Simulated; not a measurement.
Migration: Na started in the widest void in zincblende ZnSe, 65 atoms, charge +1

Method: DFT, PBEsol, PAW, plane waves.

Command:

```sh
dft run in.yaml --threads 8 --pin off --max-ram 118750MiB --runs-dir r --events-out ev --progress --plain --backend cuda --devices 0, --max-vram 170GiB
```

The input less its lattice and atoms:

```yaml
crystal:
  symmetry: { detect: false }
kpoints:
  mp_grid: { grid: [1, 1, 1], shift: [0.25, 0.25, 0.25] }
hamiltonian:
  xc: pbesol
total_charge: 1
scf:
  occupations: { method: fermi_dirac, width: 0.01 }
neb:
  images: 5
  f_tol: 0.06
  max_iterations: 90
  relax_end_points: true
```

First end, relaxed:

```xyz
65
Lattice="11.2667 0.0000 0.0000 0.0000 11.2667 0.0000 0.0000 0.0000 11.2667" Properties=species:S:1:pos:R:3 pbc="T T T"
Zn    0.0044   11.2651    0.0105
Zn    0.0034   11.2643    5.6287
Zn    0.0055    5.6299    0.0114
Zn    0.0047    5.6276    5.6293
Zn    5.6374   11.2662    0.0119
Zn    5.6364   11.2640    5.6288
Zn    5.6403    5.6298    0.1056
Zn    5.6398    5.6311    5.5385
Zn    2.8129    2.8052    0.0099
Zn    2.7422    2.7355    5.5583
Zn    2.7432    8.5258    0.0815
Zn    2.8119    8.4541    5.6283
Zn    8.5325    2.7371    0.0815
Zn    8.4621    2.8053    5.6282
Zn    8.4660    8.4580    0.0137
Zn    8.5341    8.5263    5.5590
Zn    2.8132   11.2609    2.8190
Zn    2.8155   11.2624    8.4516
Zn    2.8156    5.6296    2.8192
Zn    2.7235    5.6315    8.4545
Zn    8.4618   11.2629    2.8199
Zn    8.4620   11.2638    8.4531
Zn    8.4630    5.6304    2.8208
Zn    8.5574    5.6334    8.4523
Zn    0.0054    2.8037    2.8198
Zn    0.0053    2.8051    8.4536
Zn    0.0059    8.4524    2.8214
Zn    0.0073    8.4541    8.4545
Zn    5.6372    2.8052    2.8210
Zn    5.6405    2.7150    8.4546
Zn    5.6393    8.4530    2.8216
Zn    5.6393    8.5491    8.4565
Se    1.4085    1.3993    1.4115
Se    1.3971    1.3886    7.0467
Se    1.3984    7.0313    1.4222
Se    1.3942    7.0494    7.0274
Se    7.0397    1.3905    1.4227
Se    7.0582    1.3859    7.0271
Se    7.0617    7.0528    1.4260
Se    7.1146    7.1071    6.9731
Se    4.2124    4.2032    1.4239
Se    4.1538    4.1448    6.9686
Se    4.2343    9.8655    1.4230
Se    4.2125    9.8662    7.0271
Se    9.8749    4.2249    1.4234
Se    9.8756    4.2031    7.0276
Se    9.8663    9.8568    1.4144
Se    9.8751    9.8661    7.0495
Se    4.2301    1.3883    4.2119
Se    4.2124    1.3866    9.8730
Se    4.2124    7.0502    4.2102
Se    4.1577    7.1061    9.9305
Se    9.8628    1.3997    4.2228
Se    9.8729    1.3900    9.8548
Se    9.8736    7.0310    4.2140
Se    9.8781    7.0531    9.8766
Se    1.3971    4.2235    4.2113
Se    1.3943    4.2045    9.8734
Se    1.4072    9.8553    4.2236
Se    1.3983    9.8667    9.8547
Se    7.0581    4.2045    4.2096
Se    7.1151    4.1503    9.9289
Se    7.0394    9.8660    4.2134
Se    7.0610    9.8706    9.8773
Na    5.6355    5.6285    8.4509
```

The last end differs by the jump below and was relaxed too.

Atom 65 (Na) jumps. The converged band:

| image | path length (Å) | energy (eV) | x of the mover (Å) | y (Å) | z (Å) |
| --- | --- | --- | --- | --- | --- |
| 0 | 0.00 | 0.000 | 5.636 | 5.628 | 8.451 |
| 1 | 0.46 | 0.101 | 5.789 | 5.781 | 8.604 |
| 2 | 0.92 | 0.417 | 6.027 | 6.019 | 8.843 |
| 3 | 1.37 | 0.604 | 6.285 | 6.277 | 9.101 |
| 4 | 1.88 | 0.355 | 6.573 | 6.564 | 9.388 |
| 5 | 2.40 | -0.112 | 6.846 | 6.838 | 9.661 |
| 6 | 2.91 | -0.292 | 7.045 | 7.037 | 9.860 |

Highest image (3):

```xyz
65
Lattice="11.2667 0.0000 0.0000 0.0000 11.2667 0.0000 0.0000 0.0000 11.2667" Properties=species:S:1:pos:R:3 pbc="T T T"
Zn   11.2556   11.2475    0.0088
Zn    0.0317    0.0236    5.6318
Zn    0.0059    5.6239    0.0043
Zn    0.0310    5.6438    5.6059
Zn    5.6321   11.2646    0.0044
Zn    5.6522    0.0228    5.6060
Zn    5.5299    5.5206    0.2360
Zn    5.6688    5.6604    5.6145
Zn    2.7726    2.7644   11.2457
Zn    2.8707    2.8626    5.6860
Zn    2.7280    8.5581    0.1147
Zn    2.7725    8.4223    5.5878
Zn    8.5663    2.7198    0.1147
Zn    8.4306    2.7644    5.5878
Zn    8.4343    8.4261   11.2494
Zn    8.5664    8.5581    5.5431
Zn    2.8166    0.0234    2.8468
Zn    2.7908    0.0228    8.4672
Zn    2.7909    5.6439    2.8461
Zn    2.7993    5.6606    8.4839
Zn    8.4603   11.2474    2.8041
Zn    8.4559   11.2644    8.4473
Zn    8.4560    5.6239    2.8211
Zn    8.6876    5.5220    8.3437
Zn    0.0318    2.8082    2.8469
Zn    0.0310    2.7825    8.4675
Zn   11.2558    8.4519    2.8042
Zn    0.0061    8.4476    8.4475
Zn    5.6522    2.7824    2.8463
Zn    5.6688    2.7910    8.4841
Zn    5.6322    8.4475    2.8212
Zn    5.5290    8.6794    8.3451
Se    1.3887    1.3804    1.4140
Se    1.4348    1.4266    7.0344
Se    1.3890    7.0314    1.4234
Se    1.4012    7.0342    7.0407
Se    7.0397    1.3807    1.4235
Se    7.0426    1.3929    7.0408
Se    7.0261    7.0178    1.4045
Se    7.1407    7.1326    6.9011
Se    4.1259    4.1175    1.4835
Se    4.2893    4.2809    7.1044
Se    4.2336    9.8893    1.4461
Se    4.1259    9.9268    6.9410
Se    9.8977    4.2253    1.4461
Se    9.9351    4.1175    6.9411
Se    9.8329    9.8245    1.3813
Se    9.8977    9.8893    7.0488
Se    4.2192    1.4265    4.2501
Se    4.2256    1.3929    9.8577
Se    4.2256    7.0343    4.2164
Se    4.0859    7.1324    9.9560
Se    9.8655    1.3804    4.2039
Se    9.8750    1.3807    9.8549
Se    9.8750    7.0314    4.2042
Se    9.8561    7.0178    9.8412
Se    1.4349    4.2110    4.2499
Se    1.4012    4.2174    9.8577
Se    1.3887    9.8573    4.2039
Se    1.3890    9.8668    9.8549
Se    7.0425    4.2174    4.2163
Se    7.1408    4.0777    9.9558
Se    7.0397    9.8668    4.2041
Se    7.0261    9.8479    9.8413
Na    6.2854    6.2772    9.1006
```

**Question.** What are the barriers forward and back?

**Answer.** 0.604 eV forward and 0.896 eV back, at the single k point (¼, ¼, ¼) without its symmetry partners and without charge corrections. The two differ because the ends are different sites or relaxed into different distortions; from the lower end the barrier is the larger one. The one k point singles out an axis, so the ends can be distorted along it and jumps that symmetry makes equal can differ. The highest image climbed; that it is a first-order saddle isn't proved.

Time: 29 s of wall time on one NVIDIA GB200 with 8 processor threads, on a host shared with other runs; peak host memory 3.2 GiB.
